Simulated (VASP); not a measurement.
Here is a VASP 6.6.1 calculation.

File INCAR:

```
PREC     = Accurate       # precision mode
ENCUT    = 520            # plane-wave cutoff, eV
EDIFF    = 1E-6           # SCF threshold, eV
ISMEAR   = 0              # smearing method
SIGMA    = 0.02           # smearing width, eV
LREAL    = False          # projectors in reciprocal space
LASPH    = True           # aspherical terms in the spheres
NELM     = 150            # most SCF steps
ALGO     = Fast           # electronic algorithm
ISIF     = 2              # what is computed and relaxed
LWAVE    = False          # write WAVECAR
LCHARG   = True           # write CHGCAR
MAGMOM   = 0 0 0 0 0 0 0 0 0 0 0 0 # initial moments
LORBIT   = 11             # projections on sites
LSORBIT  = True           # spin-orbit coupling
GGA_COMPAT= False        
LORBMOM  = True         
GGA      = PS             # functional
LVHAR    = True         
NBANDS   = 50             # bands
```

The input KPOINTS:

```
regular mesh
0
Gamma
  9 9 4
```

POSCAR

```
GaP
1.0
    3.8333764138      0.0000000000      0.0000000000
   -1.9166882069      3.3198013566      0.0000000000
    0.0000000000      0.0000000000      6.3181193868
Ga P
2 2
Direct
    0.3333333333      0.6666666667      0.0015431868
    0.6666666667      0.3333333333      0.5015431868
    0.3333333333      0.6666666667      0.3754568132
    0.6666666667      0.3333333333      0.8754568132
```

Potentials or basis: VASP PAW PBE potentials, release 64 (Ga_d, P).

Launch:

```console
$ cat potpaw_PBE.64/Ga_d/POTCAR potpaw_PBE.64/P/POTCAR > POTCAR
$ mpirun -np 1 vasp_ncl > vasp.out
```

(1) What does it give for the pressure?

(2) Predict the net moment.

## Answers

(1) -0.1 GPa.

(2) 0.00 μB per cell.

Caveat: the PAW data sets were made with another functional, which shifts forces and pressure a little.

Time and hardware: the PBEsol single point with spin-orbit coupling behind this (4 atoms in its input) needed 6.6 min of wall time on one MPI rank of Intel Xeon 6975P-C (Granite Rapids). The host was shared, so the time is rough.
